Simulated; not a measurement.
# Si started on a N site in zincblende GaN, 64 atoms, charge +1

All numbers come from an electronic-structure code (PAW, plane waves, no spin–orbit coupling) at the single k point (¼, ¼, ¼) without its symmetry partners. The atoms were relaxed with PBEsol in a fixed cell; other functionals are single points on those atoms unless said otherwise. The valence top and gap of the host come from its small cell on a dense mesh, with the band extrema sought between the mesh points, lined up by the mean potential, PBEsol gap 1.70 eV, HSE06 gap 3.00 eV. The charge correction uses an assumed dielectric constant of 9.7.

Relaxed structure:

```xyz
64
Lattice="8.9962 0.0000 0.0000 0.0000 8.9962 0.0000 0.0000 0.0000 8.9962" Properties=species:S:1:pos:R:3 pbc="T T T"
Ga    8.9953    8.9931    0.0152
Ga    0.0419    0.0417    4.4872
Ga    0.0347    4.4807    0.0388
Ga    0.0229    4.4791    4.5079
Ga    4.4811    0.0345    0.0386
Ga    4.4780    0.0277    4.5038
Ga    4.5085    4.5049    8.9939
Ga    4.3191    4.3206    4.3318
Ga    2.2482    2.2477    0.0047
Ga    2.2076    2.2095    4.4755
Ga    2.2360    6.7659    0.0224
Ga    2.2452    6.7438    4.4961
Ga    6.7673    2.2334    0.0264
Ga    6.7449    2.2459    4.4977
Ga    6.7427    6.7404    8.9960
Ga    6.9688    6.9828    4.3651
Ga    2.2405    8.9906    2.2459
Ga    2.2068    0.0476    6.7703
Ga    2.2200    4.4779    2.2124
Ga    2.2467    4.4910    6.7375
Ga    6.7612    0.0237    2.2228
Ga    6.7452    0.0294    6.7693
Ga    6.7227    4.4845    2.2470
Ga    6.9984    4.3454    6.8639
Ga    8.9911    2.2411    2.2472
Ga    0.0484    2.2071    6.7715
Ga    0.0213    6.7610    2.2252
Ga    0.0265    6.7424    6.7688
Ga    4.4771    2.2210    2.2118
Ga    4.4920    2.2463    6.7398
Ga    4.4839    6.7236    2.2458
Ga    4.3494    7.0079    6.8578
N     1.1222    1.1222    1.1275
N     1.1211    1.1206    5.6234
N     1.1242    5.6262    1.1268
N     1.1251    5.6231    5.6238
N     5.6251    1.1235    1.1272
N     5.6230    1.1251    5.6239
N     5.6223    5.6223    1.1256
N     3.3745    3.3758    1.1057
N     3.2964    3.2957    5.6213
N     3.3743    7.8719    1.1342
N     3.2802    7.9681    5.6046
N     7.8728    3.3749    1.1369
N     7.9676    3.2790    5.6087
N     7.8643    7.8637    1.1313
N     7.9361    7.9368    5.6636
N     3.3623    1.1195    3.3533
N     3.3720    1.1320    7.8827
N     3.3002    5.6169    3.3080
N     3.3642    5.6310    7.8776
N     7.8692    1.1146    3.3712
N     7.8832    1.1264    7.8924
N     7.8706    5.6113    3.3783
N     7.9468    5.6284    7.9418
N     1.1168    3.3655    3.3551
N     1.1342    3.3726    7.8832
N     1.1142    7.8688    3.3709
N     1.1271    7.8804    7.8900
N     5.6164    3.3008    3.3094
N     5.6316    3.3527    7.8884
N     5.6076    7.8809    3.3691
N     5.6311    7.9459    7.9399
Si    5.5678    5.5615    5.6622
```

Chemical potentials μ are those of reference phases of the elements at zero temperature by the same functional (the usual solids, diamond for C, grey Sn, and the molecules H2, N2, O2, F2, Cl2, Br2 and S8).

| functional | E(defect) − E(host) − Σ nμ + q·E_VBM (eV) | monopole (eV) | alignment (eV) | formation energy at E_F = VBM (eV) | moment (μB) | wall time, shared host |
| --- | --- | --- | --- | --- | --- | --- |
| PBEsol | 4.88 | 0.23 | -0.06 | 5.05 | 0 (no spin) | 2.7 min on 8 threads of Neoverse-V1 (relaxation) |

Task: Estimate the formation energy and moment that HSE06 gives on these atoms.

Result: 5.05 eV at E_F = VBM (4.86 eV before the monopole term 0.23 eV and the alignment -0.04 eV), moment 0 (no spin).

Task: How does the monopole term follow by hand for this cubic cell?

Result: q²·α·e²/(4πε₀)/(2εL) with the Madelung constant α = 2.837 and e²/4πε₀ = 14.40 eV·Å: 1 × 2.837 × 14.40 / (2 × 9.7 × 8.996) = 0.23 eV.

HSE06 one-electron levels near the gap (the ten most localised at most), from the host's valence top, not corrected for the charge's images:

| level (eV) | spin | filling | atoms sharing it | element of the atom with most weight |
| --- | --- | --- | --- | --- |
| -0.16 | both | 2.00 | 36.7 | spread |
| -0.13 | both | 2.00 | 36.5 | spread |
| 0.63 | both | 2.00 | 7.0 | Si |
| 0.94 | both | 2.00 | 8.5 | Si |
| 1.71 | both | 0.00 | 6.8 | Si |

The runs had no spin polarisation though PBEsol leaves holes or close levels at the Fermi level; a state of higher spin may be lower.

All elements are taken at their own reference at once; growth conditions shift these energies, within the limits that competing phases set.

One k point and a cell of this size can leave errors of several tenths of an eV in such numbers.
